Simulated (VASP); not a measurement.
Wanted: the native input for a VASP 6.6.1 run.

```yaml
Task: relaxation of cell and atoms
Functional: PBE
Potentials_or_basis: VASP PAW PBE potentials, release 64 (Zr_sv, H)
Cutoff: 520 eV
k_mesh: 19 × 19 × 19
Occupations: gaussian, width 0.1 eV
Spin: no spin polarisation
Further_INCAR_settings: ALGO = Normal; EDIFF = 1e-07; IBRION = 2; POTIM = 0.3; EDIFFG = -0.005; NSW = 60; ISIF = 3
```

The structure of ZrH lies in POSCAR:

```
ZrH                                     
1.0
   -1.5539274701      1.5539274701      2.5070095750
    1.5539274701     -1.5539274701      2.5070095750
    1.5539274701      1.5539274701     -2.5070095750
  Zr              H             
     1     1
Direct
     0.0000000000000000    0.0000000000000000    0.0000000000000000
     0.5000000000000000    0.5000000000000000    0.0000000000000000
```

The cell was built by a generator and needn't be a form met in nature.

One way to write it, as run:

INCAR

```
SYSTEM = ZrH
PREC = Accurate
ENCUT = 520
EDIFF = 1E-7
ISMEAR = 0
SIGMA = 0.1
LREAL = .False.
LASPH = .True.
NELM = 120
ALGO = Normal
ISIF = 3
LWAVE = .False.
LCHARG = .False.
GGA = PE
IBRION = 2
NSW = 60
EDIFFG = -0.005
POTIM = 0.3
```

KPOINTS

```
regular mesh
0
Gamma
  19 19 19
  0 0 0
```

Potentials or basis: VASP PAW PBE potentials, release 64 (Zr_sv, H).

Launch:

```sh
$ cat potpaw_PBE.64/Zr_sv/POTCAR potpaw_PBE.64/H/POTCAR > POTCAR
$ mpirun -np 1 vasp_std > vasp.out
```

It gave:

```yaml
Pressure_after_relaxing: 0.0 GPa
Band_gap_on_the_k_mesh: none (metal or under the smearing width)
```

Caveat: the relaxation stopped at its first step, so nothing moved.

Run time: 75 s on 1 thread of Intel(R) Xeon(R) 6975P-C (Granite Rapids), on a shared host, peak memory 0.28 GiB.
